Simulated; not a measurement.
**Kick test of a cell of CdHg₃S₄**

The structure comes from a generated guess, relaxed at this level; another structure or a mixture of phases may lie lower.

These are results of DFT PBE, scalar-relativistic, plane waves, PAW, not measurements. Settings: cutoff 420 eV, Γ-centred mesh 6×6×6 on the computed 8-atom cell, Gaussian smearing of 0.10 eV; no spin polarisation.

The cell below (8 atoms, space group P-43m (No. 215)) is relaxed within its symmetry.

```
CELL_PARAMETERS angstrom
5.97350 0.00000 0.00000
0.00000 5.97350 0.00000
0.00000 0.00000 5.97350
ATOMIC_POSITIONS crystal
Cd 0.50000 0.50000 0.50000
Hg 0.00000 0.00000 0.50000
Hg 0.00000 0.50000 0.00000
Hg 0.50000 0.00000 0.00000
S 0.25160 0.25160 0.25160
S 0.25160 0.74840 0.74840
S 0.74840 0.25160 0.74840
S 0.74840 0.74840 0.25160
```

For the test it was strained at random (σ = 1.5 % a component), the atoms were moved at random (σ = 0.10 Å), and all was relaxed again on a coarse 4×4×4 mesh (in the run’s order of axes) with 0.20 eV smearing, with no symmetry imposed.

Spin–orbit coupling, which can matter for Hg, is left out.

**Question.** Is the structure stable against such a distortion?

**Answer.** It returns, within 1 meV/atom of the unmoved cell on that mesh and with the same symmetry when read at 0.1 Å (P1 at 0.01 Å, so small strains and shifts remain). So it is stable against the distortions that fit this cell and that this random move excites. Modes that don't fit the cell aren't tested.

Wall-clock times with 8 atoms in the input, where recorded: PBE single point, 22 s; PBE cell relaxation (2 runs), 2.5 to 6.7 min each. They ran on one thread of Intel Xeon at 2.5 GHz (Skylake/Cascade Lake). Launch command: `dft run input.yaml --threads 1 --pin off --max-ram 2560MiB --backend cpu --events-out ev --progress --plain --runs-dir out`. This isn't a like-for-like benchmark. The hosts were shared, so the times are rough. The program was a development build.
